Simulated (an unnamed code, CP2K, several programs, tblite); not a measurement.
Energy against volume for Cd₂SO, ordered on the zincblende lattice (R3m) with 4 atoms a cell, at fixed shape and fractional coordinates, computed by several methods (PBE and r2SCAN, where shown, with plane waves in the unnamed code); the cell shown is that of r2SCAN. With free coordinates or axes held, a curve is too stiff, and on another method's shape its minimum isn't the method's own volume. It is trigonal, R3m (No. 160); a = 3.842 Å, c = 19.200 Å in the conventional setting, 20.46 Å³ an atom. Around O lie 4 Cd at 2.18–2.29 Å; around S lie 4 Cd at 2.48–2.53 Å; around Cd lie 3 O at 2.29 Å and 1 S at 2.53 Å; around Cd lie 1 O at 2.18 Å and 3 S at 2.48 Å. The structure was generated, not taken from experiment, and needn't be the ground state; spin polarisation is off. Energies count from each curve's lowest point; fits are third-order Birch-Murnaghan.

Space group R3m:H (No. 160). a = 3.842 Å, b = 3.842 Å, c = 19.200 Å, α = 90.00°, β = 90.00°, γ = 120.00°
```csv
atom,site,symmetry,x,y,z
O,3a,3m,0.6667,0.3333,0.3322
S,3a,3m,0.3333,0.6667,0.1702
Cd,3a,3m,0.3333,0.6667,0.3018
Cd,3a,3m,0.0000,0.0000,0.1125
```

light PBE (260 eV and a coarse mesh), on the shape of the cell shown:

| V (Å³/atom) | E (meV/atom) |
| --- | --- |
| 18.821 | 79.92 |
| 19.640 | 32.16 |
| 20.458 | 15.00 |
| 21.276 | 0.00 |
| 22.094 | 15.49 |
| 22.913 | 41.97 |

The points scatter about the fit by more than 0.3 meV an atom, since at so low a cutoff the number of plane waves jumps with the volume, so no fit is quoted.

Task: r2SCAN, on the shape of its own relaxed cell, gives
```tsv
V (Å³/atom)	E (meV/atom)
19.230	20.36
19.844	4.78
20.458	0.00
21.072	4.33
21.685	16.41
```
What equilibrium volume and bulk modulus follow?

Result: V₀ = 20.46 Å³ an atom and B₀ = 79 GPa.

Task: PBE, on the shape of its own relaxed cell, gives
```tsv
V (Å³/atom)	E (meV/atom)
19.870	18.43
20.505	4.37
21.139	0.00
21.773	3.79
22.407	14.48
```
What equilibrium volume and bulk modulus follow?

Result: V₀ = 21.14 Å³ an atom and B₀ = 69 GPa.

Task: GFN2-xTB (tblite), on the shape of the cell shown, as a cluster of 108 atoms at the zone centre, gives

| V (Å³/atom) | E (meV/atom) |
| --- | --- |
| 18.003 | 94.50 |
| 19.230 | 42.42 |
| 20.458 | 12.41 |
| 21.685 | 0.00 |
| 22.913 | 2.29 |

What equilibrium volume and bulk modulus follow?

Result: V₀ = 22.08 Å³ an atom and B₀ = 32 GPa.

Task: PBE/DZVP (CP2K), on the shape of the cell shown, gives
```tsv
V (Å³/atom)	E (meV/atom)
18.003	162.48
19.230	59.94
20.458	10.80
21.685	0.00
22.913	17.04
```
What equilibrium volume and bulk modulus follow?

Result: V₀ = 21.49 Å³ an atom and B₀ = 66 GPa.

Wall-clock times, where recorded: PBE single point in the unnamed code (11 runs, 4 atoms), 1.8 to 6.8 s each on 2 threads; r2SCAN single point in the unnamed code (5 runs, 4 atoms), 16 to 19 s each on 2 threads. They ran on Arm Neoverse N1. The times give a sense of scale, and aren't a controlled comparison. The hosts were shared, so the times are rough. The unnamed code was a development build.
